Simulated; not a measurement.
# Ba started on a Si site in β-Si3N4, 42 atoms, charge −1

These are results of the unnamed code, DFT, HSE06, PAW, plane waves, not measurements.

Input file:

```yaml
crystal:
  lattice:
    - [7.624715, 0.000000, 0.000000]
    - [-3.812357, 6.603197, 0.000000]
    - [0.000000, 0.000000, 8.731299]
  atoms:
    - { symbol: Si, position: [0.171339, 0.757427, 0.085500] }
    - { symbol: Si, position: [0.171092, 0.812222, 0.416973] }
    - { symbol: Si, position: [0.171216, 0.757572, 0.748851] }
    - { symbol: Si, position: [0.227796, 0.392218, 0.076069] }
    - { symbol: Si, position: [0.227608, 0.392169, 0.758755] }
    - { symbol: Si, position: [0.584208, 0.806800, 0.075733] }
    - { symbol: Si, position: [0.657127, 0.898989, 0.416821] }
    - { symbol: Si, position: [0.583947, 0.806865, 0.758372] }
    - { symbol: Si, position: [0.813776, 0.215114, 0.240180] }
    - { symbol: Si, position: [0.813319, 0.214951, 0.594011] }
    - { symbol: Si, position: [0.820732, 0.220758, 0.917091] }
    - { symbol: Si, position: [0.759153, 0.590036, 0.251390] }
    - { symbol: Si, position: [0.759276, 0.590194, 0.582617] }
    - { symbol: Si, position: [0.767522, 0.582130, 0.917016] }
    - { symbol: Si, position: [0.412572, 0.179093, 0.241381] }
    - { symbol: Si, position: [0.412400, 0.179212, 0.593013] }
    - { symbol: Si, position: [0.400967, 0.160313, 0.917218] }
    - { symbol: Ba, position: [0.232913, 0.468846, 0.417811], spin: 0.2 }
    - { symbol: N, position: [0.324494, 0.650812, 0.082651] }
    - { symbol: N, position: [0.392960, 0.815207, 0.415918], spin: 0.2 }
    - { symbol: N, position: [0.324200, 0.650885, 0.752046] }
    - { symbol: N, position: [0.672796, 0.332581, 0.251831] }
    - { symbol: N, position: [0.672698, 0.332775, 0.582506] }
    - { symbol: N, position: [0.661569, 0.321443, 0.916898] }
    - { symbol: N, position: [0.335394, 0.015877, 0.083834] }
    - { symbol: N, position: [0.305475, 0.069914, 0.417238] }
    - { symbol: N, position: [0.334744, 0.016012, 0.750491] }
    - { symbol: N, position: [0.969533, 0.301253, 0.081192] }
    - { symbol: N, position: [0.886474, 0.179736, 0.417235], spin: 0.2 }
    - { symbol: N, position: [0.969304, 0.300574, 0.752939] }
    - { symbol: N, position: [0.699243, 0.660708, 0.079337] }
    - { symbol: N, position: [0.697743, 0.682845, 0.417067] }
    - { symbol: N, position: [0.699700, 0.661410, 0.754736] }
    - { symbol: N, position: [0.674700, 0.961392, 0.222742] }
    - { symbol: N, position: [0.672560, 0.961080, 0.610900] }
    - { symbol: N, position: [0.664208, 0.958471, 0.916994] }
    - { symbol: N, position: [0.025427, 0.700074, 0.253541] }
    - { symbol: N, position: [0.025604, 0.699900, 0.580469] }
    - { symbol: N, position: [0.028427, 0.692588, 0.917125] }
    - { symbol: N, position: [0.336688, 0.341853, 0.216205], spin: 0.2 }
    - { symbol: N, position: [0.336693, 0.342037, 0.618588], spin: 0.2 }
    - { symbol: N, position: [0.281888, 0.302130, 0.917422] }
  symmetry: { detect: false }
kpoints:
  mp_grid: { grid: [1, 1, 1], shift: [0.25, 0.25, 0.25] }
hamiltonian:
  xc: hse06
total_charge: -1
magnetization:
  spin_polarized: true
scf:
  occupations: { method: fermi_dirac, width: 0.01 }
output:
  forces: true
  eigenvalues: true
  populations: true
  charged_corrections: { epsilon: 8 }
  eigenstates: { kpoints: [[0.25, 0.25, 0.25]], e_range: [-6.0, 6.0], localisation: true }
```

Started with:

```sh
dft run in.yaml --threads 8 --pin off --max-ram 15200MiB --runs-dir r --events-out ev --progress --plain
```

The program printed, less machine lines and repeats, with […] for rows cut from tables:

```
Pseudopotentials: kind: paw
Functional definition: HSE06
  parameter a = 0.25
  parameter omega = 0.11/bohr
  exchange = pbe_x - a*pbe_x_sr(omega) + a*exact_x_sr(omega)
  correlation = pbe_c
Crystal: 42 atoms, lattice volume = 439.599 Å³
Basis set: ecut = 420 eV, 8663 PW (Γ), exchange–correlation on 108×108×120 points (8 copies of the dense FFT grid, shifted against one another)
Bands: 142, of which v1, the nominal top of the filled ones, is band 100 counted from 1 (99 counted from 0)
Symmetry: 1 space group operations
k-points: 1
Non-local potential: Si, projectors of the file, l = 0: 2, l = 1: 2, l = 2: 2
Non-local potential: Ba, projectors of the file, l = 0: 3, l = 1: 2, l = 2: 2, l = 3: 2
Non-local potential: N, projectors of the file, l = 0: 2, l = 1: 2, l = 2: 1
PAW form: soft (Blöchl's): semilocal exchange-correlation on the pseudo side does not see the compensation charge
PAW frozen core: Si, regenerated for the run's functional, and the local potential with it (the file was generated under x = pbe(κ = 0.804, μ = 0.2195149727645171), c = pbe(β = 0.06672455060314922))
PAW frozen core: Ba, regenerated for the run's functional, and the local potential with it (the file was generated under x = pbe(κ = 0.804, μ = 0.2195149727645171), c = pbe(β = 0.06672455060314922))
PAW frozen core: N, regenerated for the run's functional, and the local potential with it (the file was generated under x = pbe(κ = 0.804, μ = 0.2195149727645171), c = pbe(β = 0.06672455060314922))
PAW one-centre angular grid: Si, 110 points (default); XC on 64 Gauss nodes
PAW one-centre angular grid: Ba, 194 points (default); XC on 64 Gauss nodes
PAW one-centre angular grid: N, 110 points (default); XC on 64 Gauss nodes
Initial density: superposition of atomic densities (chi_scale 0.1, normalization cell, long waves kept (reshape's long-wave potential 0.24 eV rms))
Starting moments: Σ|m| = 1 μB on 5 of 42 sites
Initial wavefunctions: pseudopotential atomic-orbital guess
Functional: x = pbe(κ = 0.804, μ = 0.2195149727645171), c = pbe(β = 0.06672455060314922), warm-up for x = pbe(κ = 0.804, μ = 0.2195149727645171) + 0.25 (exact − pbe) at short range (hse, ω = 0.20786987370883472 Å⁻¹), c = pbe(β = 0.06672455060314922); HSE06 as pw.x's `hse` composes it (authors' and Libxc's form: `xc: wpbeh`)
iter 1 solved again at ethr=5.99e-2 eV; its pass at ethr=1.00e-1 eV (dr2=1.19e2 eV) is discarded
SCF iter   1: F=—  HF=-26035.562310 eV  |F-HF|=—  |Δ(HF+E_count)|=         —  Δρ=7.56e-2 (↑7.20e-2 ↓7.56e-2)  dr2=1.19e2  dr2_m=8.06e-2  M=0.167 μB ∫|m|=0.287 μB  β_m=0.30  ethr=5.99e-2  ⟨swp⟩=2.0  Hψ=1716  notcnv=0
preconditioner: auto → Kerker (q_TF=auto, 2.391 Å⁻¹)  [metal: Δε(μ)=0.007 eV  Ē_g=14.702 eV  σ=0.010 eV  W_gap=0.17  n_scr=108 (ndim 8)  ℏωp=24.9 eV  f_vac=0.006  D(μ)=48.64/eV (n_scr^D=684)]
spin=Collinear: Kerker preconditioning applied to the charge; magnetization (m = ρ↑ − ρ↓) channel mixes plain (no charge-response kernel on spin).
SCF iter   2: F=—  HF=-26013.720065 eV  |F-HF|=—  |Δ(HF+E_count)|=    2.18e1  Δρ=4.50e-2 (↑4.49e-2 ↓4.50e-2)  dr2=5.15e1  dr2_m=6.37e-2  M=0.814 μB ∫|m|=0.857 μB  β_m=0.30  ethr=5.98e-2  ⟨swp⟩=2.0  Hψ=568  notcnv=0
preconditioner: auto → none  [insulator: Δε(μ)=0.046 eV  Ē_g=14.333 eV  σ=0.010 eV  W_gap=0.81  n_scr=108 (ndim 8)  ℏωp=24.9 eV  f_vac=0.003  D(μ)=16.86/eV (n_scr^D=144)]
iter 3 solved again at ethr=2.53e-3 eV; its pass at ethr=2.59e-2 eV (dr2=5.04e0 eV) is discarded
SCF iter   3: F=—  HF=-26000.852739 eV  |F-HF|=—  |Δ(HF+E_count)|=    1.29e1  Δρ=2.10e-2 (↑2.02e-2 ↓2.10e-2)  dr2=5.12e0  dr2_m=1.15e-1  M=0.998 μB ∫|m|=1.037 μB  β_m=0.30  ethr=2.53e-3  ⟨swp⟩=3.0  Hψ=1468  notcnv=0
SCF iter   4: F=—  HF=-26000.002134 eV  |F-HF|=—  |Δ(HF+E_count)|=   8.51e-1  Δρ=1.39e-2 (↑1.21e-2 ↓1.39e-2)  dr2=1.32e0  dr2_m=9.97e-2  M=1.000 μB ∫|m|=1.052 μB  β_m=0.30  ethr=2.53e-3  ⟨swp⟩=6.0  Hψ=686  notcnv=0
SCF iter   5: F=—  HF=-25999.960625 eV  |F-HF|=—  |Δ(HF+E_count)|=   4.15e-2  Δρ=6.09e-3 (↑6.09e-3 ↓5.88e-3)  dr2=3.10e-1  dr2_m=4.75e-2  M=1.000 μB ∫|m|=1.058 μB  β_m=0.30  ethr=6.65e-4  ⟨swp⟩=6.0  Hψ=663  notcnv=0  defer=1
SCF iter   6: F=—  HF=-25999.982495 eV  |F-HF|=—  |Δ(HF+E_count)|=   2.19e-2  Δρ=4.83e-3 (↑2.89e-3 ↓4.83e-3)  dr2=9.11e-2  dr2_m=4.46e-2  M=1.000 μB ∫|m|=1.068 μB  β_m=0.30  ethr=1.56e-4  ⟨swp⟩=7.0  Hψ=728  notcnv=0  defer=2
SCF iter   7: F=—  HF=-25999.994548 eV  |F-HF|=—  |Δ(HF+E_count)|=   1.21e-2  Δρ=2.56e-3 (↑2.30e-3 ↓2.56e-3)  dr2=7.22e-3  dr2_m=2.14e-2  M=1.000 μB ∫|m|=1.073 μB  β_m=0.30  ethr=4.58e-5  ⟨swp⟩=6.5  Hψ=714  notcnv=0  defer=2
SCF iter   8: F=—  HF=-26000.002834 eV  |F-HF|=—  |Δ(HF+E_count)|=   8.29e-3  Δρ=1.83e-3 (↑1.79e-3 ↓1.83e-3)  dr2=1.44e-3  dr2_m=1.26e-2  M=1.000 μB ∫|m|=1.078 μB  β_m=0.30  ethr=3.63e-6  ⟨swp⟩=9.0  Hψ=845  notcnv=0  defer=2
Mixer restart at iter 8: flushing history
spin-set hold released at iteration 8 (site moments contracting): the magnetisation degrees of freedom join the quasi-Newton model from the next iteration; the mixer history was flushed
SCF iter   9: F=—  HF=-26000.007549 eV  |F-HF|=—  |Δ(HF+E_count)|=   4.72e-3  Δρ=1.50e-3 (↑1.34e-3 ↓1.50e-3)  dr2=7.71e-4  dr2_m=7.82e-3  M=1.000 μB ∫|m|=1.082 μB  β_m=0.65  ethr=7.23e-7  ⟨swp⟩=4.5  Hψ=549  notcnv=0  defer=1
SCF iter  10: F=—  HF=-26000.017119 eV  |F-HF|=—  |Δ(HF+E_count)|=   9.57e-3  Δρ=5.99e-4 (↑5.80e-4 ↓5.99e-4)  dr2=1.12e-2  dr2_m=6.41e-5  M=1.000 μB ∫|m|=1.097 μB  β_m=0.46  ethr=3.87e-7  ⟨swp⟩=7.0  Hψ=1086  notcnv=0
SCF iter  11: F=—  HF=-26000.014884 eV  |F-HF|=—  |Δ(HF+E_count)|=   2.24e-3  Δρ=1.79e-4 (↑9.58e-5 ↓1.79e-4)  dr2=1.62e-4  dr2_m=5.47e-5  M=1.000 μB ∫|m|=1.099 μB  β_m=0.53  ethr=3.87e-7  ⟨swp⟩=6.0  Hψ=991  notcnv=0
SCF iter  12: F=—  HF=-26000.014917 eV  |F-HF|=—  |Δ(HF+E_count)|=   3.30e-5  Δρ=9.80e-5 (↑9.80e-5 ↓8.04e-5)  dr2=1.63e-4  dr2_m=8.72e-6  M=1.000 μB ∫|m|=1.099 μB  β_m=0.44  ethr=8.14e-8  ⟨swp⟩=4.0  Hψ=599  notcnv=0
SCF iter  13: F=-26000.014899 eV  HF=-26000.014896 eV  |F-HF|=3.30e-6  |Δ(HF+E_count)|=   2.11e-5  Δρ=3.79e-5 (↑3.50e-5 ↓3.79e-5)  dr2=2.13e-6  dr2_m=4.67e-6  M=1.000 μB ∫|m|=1.099 μB  ethr=8.14e-8  ⟨swp⟩=3.0  Hψ=492  notcnv=0
SCF 1 stopped early in 13 iterations: F = -26000.014899 eV  dr2 = 2.13e-6
  greatest PAW one-centre occupation: 0.959 electrons in one spin orbital (limit 2), on the Ba atom at site 17 (counted from 0), in its partial waves of l = 0
Initial density: handed on by an earlier stage of this run
Starting moments: Σ|m| = 1 μB on 5 of 42 sites; this step starts from the density that it was given
Initial wavefunctions: those handed on with the density
Functional: x = pbe(κ = 0.804, μ = 0.2195149727645171) + 0.25 (exact − pbe) at short range (hse, ω = 0.20786987370883472 Å⁻¹), c = pbe(β = 0.06672455060314922); HSE06 as pw.x's `hse` composes it (authors' and Libxc's form: `xc: wpbeh`)
Exchange kernel: α = 0.2500, screened, ω = 0.2079 Å⁻¹, Wigner–Seitz truncation, v(0) = 745.9571 eV·Å³, q-mesh 1×1×1, nearest image of the exchange supercell L = 7.62 Å, pair-density grid 36×36×45, without the augmentation charges, whose exchange is taken in its separable form (sized by the pseudopotential files, 45×45×60 at the most)
Frozen-core exchange: fock
SCF iter   1: F=—  HF=-26014.296087 eV  |F-HF|=—  |Δ(HF+E_count)|=         —  Δρ=4.32e-3 (↑3.39e-3 ↓4.32e-3)  dr2=1.78e-1  dr2_m=8.26e-3  M=1.000 μB ∫|m|=1.147 μB  β_m=0.30  ethr=1.07e-8  ⟨swp⟩=17.5  Hψ=2296  notcnv=0
preconditioner: auto → none  [insulator: Δε(μ)=1.973 eV  Ē_g=16.298 eV  σ=0.010 eV  W_gap=1.00  n_scr=108 (ndim 8)  ℏωp=24.9 eV  f_vac=0.031  D(μ)=0.00/eV (n_scr^D=0)]
SCF iter   2: F=—  HF=-26014.345007 eV  |F-HF|=—  |Δ(HF+E_count)|=   4.89e-2  Δρ=3.39e-3 (↑2.72e-3 ↓3.39e-3)  dr2=7.24e-2  dr2_m=8.48e-3  M=1.000 μB ∫|m|=1.155 μB  β_m=0.47  ethr=1.07e-8  ⟨swp⟩=7.0  Hψ=1381  notcnv=0
SCF iter   3: F=—  HF=-26014.324407 eV  |F-HF|=—  |Δ(HF+E_count)|=   2.06e-2  Δρ=1.21e-3 (↑1.21e-3 ↓1.13e-3)  dr2=7.45e-3  dr2_m=2.05e-3  M=1.000 μB ∫|m|=1.161 μB  β_m=0.56  ethr=1.07e-8  ⟨swp⟩=7.0  Hψ=1377  notcnv=0
SCF iter   4: F=—  HF=-26014.324903 eV  |F-HF|=—  |Δ(HF+E_count)|=   4.97e-4  Δρ=7.16e-4 (↑2.89e-4 ↓7.16e-4)  dr2=4.64e-3  dr2_m=4.94e-4  M=1.000 μB ∫|m|=1.163 μB  β_m=0.51  ethr=1.07e-8  ⟨swp⟩=6.0  Hψ=1271  notcnv=0
SCF iter   5: F=—  HF=-26014.323716 eV  |F-HF|=—  |Δ(HF+E_count)|=   1.19e-3  Δρ=1.80e-4 (↑1.80e-4 ↓1.76e-4)  dr2=1.09e-4  dr2_m=1.03e-4  M=1.000 μB ∫|m|=1.164 μB  β_m=0.57  ethr=1.07e-8  ⟨swp⟩=5.0  Hψ=1097  notcnv=0
SCF iter   6: F=-26014.323722 eV  HF=-26014.323738 eV  |F-HF|=1.59e-5  |Δ(HF+E_count)|=   2.16e-5  Δρ=9.49e-5 (↑9.49e-5 ↓7.73e-5)  dr2=3.25e-5  dr2_m=2.54e-5  M=1.000 μB ∫|m|=1.164 μB  ethr=1.07e-8  ⟨swp⟩=5.0  Hψ=771  notcnv=0
SCF 2 stopped early in 6 iterations: F = -26014.323722 eV  dr2 = 3.25e-5
  Residual-converged pass: ⟨swp⟩=3.0  Hψ=674  notcnv=0  max |occ|·‖R‖ = 6.5e-6 eV (tolerance 6.7e-6 eV)  dr2=3.27e-5  dr2_m=2.55e-5  dr2_onsite=4.30e-6  max |Δocc| = 0.0e0
  greatest PAW one-centre occupation: 0.960 electrons in one spin orbital (limit 2), on the Ba atom at site 17 (counted from 0), in its partial waves of l = 0
hybrid outer 1: dexx = +1.096e-1 eV, tail = 1.78e-4 eV
SCF iter   1: F=—  HF=-26014.322539 eV  |F-HF|=—  |Δ(HF+E_count)|=         —  Δρ=4.18e-5 (↑3.58e-5 ↓4.18e-5)  dr2=3.54e-6  dr2_m=5.42e-6  M=1.000 μB ∫|m|=1.165 μB  β_m=0.30  ethr=4.47e-7  ⟨swp⟩=7.0  Hψ=692  notcnv=0
preconditioner: auto → none  [insulator: Δε(μ)=2.113 eV  Ē_g=16.300 eV  σ=0.010 eV  W_gap=1.00  n_scr=108 (ndim 8)  ℏωp=24.9 eV  f_vac=0.032  D(μ)=0.00/eV (n_scr^D=0)]
SCF iter   2: F=—  HF=-26014.322543 eV  |F-HF|=—  |Δ(HF+E_count)|=   3.75e-6  Δρ=3.38e-5 (↑3.13e-5 ↓3.38e-5)  dr2=1.83e-6  dr2_m=3.81e-6  M=1.000 μB ∫|m|=1.165 μB  β_m=0.64  ethr=1.60e-9  ⟨swp⟩=6.0  Hψ=699  notcnv=0
SCF iter   3: F=—  HF=-26014.322547 eV  |F-HF|=—  |Δ(HF+E_count)|=   4.10e-6  Δρ=2.10e-5 (↑1.75e-5 ↓2.10e-5)  dr2=6.46e-6  dr2_m=5.80e-7  M=1.000 μB ∫|m|=1.165 μB  β_m=0.55  ethr=9.00e-10  ⟨swp⟩=5.0  Hψ=784  notcnv=0
SCF iter   4: F=—  HF=-26014.322545 eV  |F-HF|=—  |Δ(HF+E_count)|=   1.81e-6  Δρ=8.22e-6 (↑8.22e-6 ↓8.21e-6)  dr2=4.17e-7  dr2_m=1.91e-7  M=1.000 μB ∫|m|=1.165 μB  β_m=0.70  ethr=9.00e-10  ⟨swp⟩=4.5  Hψ=622  notcnv=0  defer=2
SCF iter   5: F=—  HF=-26014.322545 eV  |F-HF|=—  |Δ(HF+E_count)|=   6.48e-8  Δρ=3.73e-6 (↑2.51e-6 ↓3.73e-6)  dr2=1.77e-7  dr2_m=7.24e-9  M=1.000 μB ∫|m|=1.165 μB  β_m=0.60  ethr=2.02e-10  ⟨swp⟩=6.0  Hψ=745  notcnv=0
SCF iter   6: F=—  HF=-26014.322545 eV  |F-HF|=—  |Δ(HF+E_count)|=   5.69e-8  Δρ=1.41e-6 (↑1.18e-6 ↓1.41e-6)  dr2=1.07e-8  dr2_m=2.33e-9  M=1.000 μB ∫|m|=1.165 μB  β_m=0.67  ethr=8.56e-11  ⟨swp⟩=4.5  Hψ=628  notcnv=0  defer=7
SCF iter   7: F=—  HF=-26014.322545 eV  |F-HF|=—  |Δ(HF+E_count)|=   1.19e-9  Δρ=8.36e-7 (↑4.62e-7 ↓8.36e-7)  dr2=5.39e-9  dr2_m=7.56e-10  M=1.000 μB ∫|m|=1.165 μB  β_m=0.64  ethr=5.14e-12  ⟨swp⟩=5.0  Hψ=736  notcnv=0  defer=6
SCF iter   8: F=—  HF=-26014.322545 eV  |F-HF|=—  |Δ(HF+E_count)|=  7.24e-10  Δρ=4.16e-7 (↑1.70e-7 ↓4.16e-7)  dr2=7.36e-10  dr2_m=2.61e-10  M=1.000 μB ∫|m|=1.165 μB  β_m=0.75  ethr=2.53e-12  ⟨swp⟩=4.0  Hψ=578  notcnv=0  defer=8
SCF iter   9: F=—  HF=-26014.322545 eV  |F-HF|=—  |Δ(HF+E_count)|=  4.11e-10  Δρ=2.47e-7 (↑1.39e-7 ↓2.47e-7)  dr2=4.74e-10  dr2_m=8.47e-11  M=1.000 μB ∫|m|=1.165 μB  β_m=0.79  ethr=1.21e-12 (applied; sched 1.00e-12)  ⟨swp⟩=3.0  Hψ=567  notcnv=0
SCF iter  10: F=-26014.322545 eV  HF=-26014.322545 eV  |F-HF|=1.46e-10  |Δ(HF+E_count)|=  1.67e-10  Δρ=1.52e-7 (↑9.07e-8 ↓1.52e-7)  dr2=1.92e-10  dr2_m=2.54e-11  M=1.000 μB ∫|m|=1.165 μB  ethr=1.04e-12 (applied; sched 1.00e-12)  ⟨swp⟩=5.5  Hψ=499  notcnv=0
SCF 3 converged in 10 iterations: F = -26014.322545 eV  dr2 = 1.92e-10
  Residual-converged pass: ⟨swp⟩=3.0  Hψ=549  notcnv=0  max |occ|·‖R‖ = 2.4e-7 eV (tolerance 2.7e-7 eV)  dr2=2.05e-10  dr2_m=2.63e-11  dr2_onsite=7.03e-12  max |Δocc| = 0.0e0
hybrid outer 2: dexx = +4.803e-6 eV, tail = 9.05e-9 eV, Δε = 1.65e-3 eV (about 2.05e-5 eV left of the loop's levels), ΔF = 6.91e-3 eV/Å (tail 3.33e-4)
NSCF: frozen V_eff on 1 k-points
this state was not tested for a lower state beside it, because the functional holds exact exchange (a hybrid, or Hartree-Fock), whose exchange loop this test does not read (fock_operator); the stability check (scf.self_checks: high) cannot read this state: a pseudopotential is PAW: the check reads norm-conserving sets alone
hybrid SCF converged: 2 outer / 16 inner (+13 warm-up), last move |dexx| = 4.80e-6 eV, tail = 9.05e-9 eV
Magnetization: 1.0000 μB (100.0000 up, 99.0000 down)
Absolute magnetization: 1.1662 μB (∫|ρ↑−ρ↓|, with the PAW one-centre terms)
Spin contamination: 0.0074 ħ² per cell (⟨S²⟩ above its minimum at these occupations)
Per-site moments (μB) at R_I (Å): [(6.355721841099355e-6, 0.7114155199827659), (-0.003991969013870356, 0.6931820078410831), (2.472648802710453e-6, 0.7111271681826091), (0.0003966582590477502, 0.6718535713748718), (0.00041305999069122845, 0.6719592213875126), (0.0003384418597962275, 0.6777734672829683), (0.0007269814953411181, 0.7206518422441274), (0.0003091033355543886, 0.6781362013179769), (-0.00
Free energy (F): -26014.322545 eV
Harris-Foulkes:  -26014.322545 eV  (|F-HF|=1.46e-10)
Internal energy: -26014.322545 eV  (E = F + TS)
E sigma→0 (E₀):  -26014.322545 eV
Fermi energy:    9.090183 eV
--- Per-component energies (eV) ---
  E_band       = -29.048379
  E_kinetic    = 4247.937865
  E_local      = -6511.530772  (includes V_loc(G=0)·N_el)
  E_nonlocal   = 1547.386829
  E_hartree    = 2202.634951
  E_xc         = -2115.925186
  E_vxc        = -2292.645432  (∫ρ·V_xc dr)
  E_exx        = -465.582428  (= α·E_x^exact, valence–valence)
  E_paw        = -17067.840750  (= ΣΔE_a)
  E_vpaw       = -494.304679  (= ΣTr[D̂ρ^β])
  E_aug_tail   = 0.002499  (compensation charges beyond the density's cutoff)
  E_ewald      = -7849.720828
  E_core_change = -1.684725  (= ΣΔE_core)
  E_smearing   = -0.000000  (= −TS)
  E_closure    = -0.000001  (closes the sum)
  E_deformation_potential = -17.309883  (in the stress; not in F)
  Σ components = -26014.322545   (vs F -26014.322545, Δ=-3.64e-12)
--- Forces (eV/Å), atoms counted from 1 ---
  atom   1  Si     0.04123063     0.10569414    -0.11612253
  atom   2  Si    -0.38538645     0.15395331    -0.00107578
  atom   3  Si     0.03424390     0.11180234     0.10996573
  atom   4  Si     0.31530266    -0.12913758     0.12788846
  atom   5  Si     0.32124482    -0.13446494    -0.12524896
  atom   6  Si     0.09035304     0.09040404     0.06549814
  atom   7  Si     0.50642187     0.21080271     0.00838334
  atom   8  Si     0.09786339     0.09818013    -0.07901445
  atom   9  Si    -0.01465990    -0.21559773     0.00267467
  atom  10  Si    -0.02084271    -0.22763299    -0.00145293
  atom  11  Si    -0.02685621    -0.01840241     0.00134079
  atom  12  Si    -0.03132427    -0.01430157    -0.11348649
  atom  13  Si    -0.02886229    -0.00920703     0.12539469
  atom  14  Si    -0.04331377     0.03419537    -0.00328099
  atom  15  Si    -0.32462169     0.31208318    -0.10265472
  atom  16  Si    -0.31129875     0.30837539     0.11067458
  atom  17  Si    -0.06895451     0.04189325    -0.00438853
  atom  18  Ba     0.08546372    -0.16340084    -0.02322282
  atom  19  N     -0.05467931     0.06883686     0.00493361
  atom  20  N     -0.38820126     0.13065414     0.00539707
  atom  21  N     -0.05076640     0.05613211    -0.00813322
  atom  22  N      0.04792164    -0.02258114    -0.00352948
  atom  23  N      0.04498099    -0.01860839    -0.00145640
  atom  24  N      0.03695685     0.00094832     0.00471807
  atom  25  N     -0.05231015     0.00635466     0.00328460
  atom  26  N      0.39783529    -0.49255952     0.00192610
  atom  27  N     -0.04432884    -0.00076793    -0.00265339
  atom  28  N     -0.07138982    -0.08642460     0.04077200
  atom  29  N     -0.32878881    -0.01310745    -0.00442166
  atom  30  N     -0.07423980    -0.08307372    -0.03850369
  atom  31  N      0.09225062     0.00540653    -0.00606679
  atom  32  N      0.08525301     0.00136956    -0.00247635
  atom  33  N      0.09315650     0.00141561    -0.00038028
  atom  34  N     -0.06522819     0.01896214     0.11364939
  atom  35  N     -0.04595538     0.02906574    -0.10364634
  atom  36  N      0.02078684    -0.11045003     0.00431582
  atom  37  N      0.14777994     0.11056719     0.09101165
  atom  38  N      0.15209538     0.11207271    -0.08765339
  atom  39  N      0.03563303     0.00276236     0.00241534
  atom  40  N     -0.04754486    -0.18487809    -0.30218681
  atom  41  N     -0.03926427    -0.18259829     0.31453447
  atom  42  N     -0.12796026     0.09521405    -0.00772224
  max |Σ_I F_I| component: 4.84e-5 eV/Å
--- Charged-cell corrections in eV (Makov–Payne, q = -1.000 e, ε = 8.000) ---
  F (periodic)     = -26014.322545  (uncorrected; the corrections below are reported, never added to it)
  E_corr1          = +0.333537  (monopole, q²α_M/2εL)
  F Makov-Payne    = -26013.989008  (F + E_corr1; no measured alignment; for a localised charge, not one spread in a band: unchecked)
--- Band table (eV) ---
  k-point 0 ↑: bands = ["-18.6838", "-11.6614", "-11.2591", "-11.0569", "-10.8060", "-10.5508", "-10.3244", "-9.9234", "-9.7346", "-9.5718", "-9.4080", "-9.3175", "-8.9861", "-8.8612", "-8.7120", "-8.5332", "-8.4389", "-8.3586", "-8.2716", "-8.2546", "-8.2130", "-8.1294", "-7.6701", "-7.6253", "-7.3442", "-3.3496", "-3.2566", "-3.0871", "-2.4026", "-2.0246", "-1.8151", "-1.6500", "-1.4216", "-1.17 …
  k-point 0 ↓: bands = ["-18.5935", "-11.6009", "-11.2009", "-11.0146", "-10.7706", "-10.5111", "-10.2561", "-9.8929", "-9.7010", "-9.5293", "-9.3585", "-9.2873", "-8.9300", "-8.7969", "-8.6619", "-8.5021", "-8.4067", "-8.3460", "-8.2600", "-8.2152", "-8.1738", "-7.8264", "-7.6105", "-7.5641", "-7.0559", "-3.2997", "-3.1974", "-2.7636", "-2.3913", "-1.9758", "-1.7732", "-1.6339", "-1.4123", "-1.16 …
--- Löwdin populations: 42 sites ---
  site symbol       q [e]    m [muB]
     0     Si      2.5288    -0.0002
     1     Si      2.6136    -0.0284
     2     Si      2.5285    -0.0002
     3     Si      2.5679     0.0008
     4     Si      2.5675     0.0006
     5     Si      2.5084    -0.0000
     6     Si      2.5431     0.0015
     7     Si      2.5092    -0.0003
     8     Si      2.5668    -0.0013
     9     Si      2.5668    -0.0015
    10     Si      2.5181     0.0003
[…]
    31      N      5.9850     0.0090
    32      N      6.0063     0.0037
    33      N      6.0326     0.0226
    34      N      6.0315     0.0252
    35      N      6.0193     0.0008
    36      N      6.0070    -0.0023
    37      N      6.0071    -0.0020
    38      N      6.0071     0.0003
    39      N      6.2049     0.0279
    40      N      6.2057     0.0286
    41      N      6.0306     0.0026
  spilling = 0.016029 (of n_electrons = 199.000000)
```

Absolute energies hang on the potentials; compare differences alone.

The atoms are those of an earlier PBEsol relaxation. One k point and one spin start were run, so the state needn't be the lowest, and an added charge can sit in a band of the host.

Time: 89 s of wall time on 8 threads of a Platinum 8259CL processor, on a host shared with other runs; peak host memory 1.7 GiB.
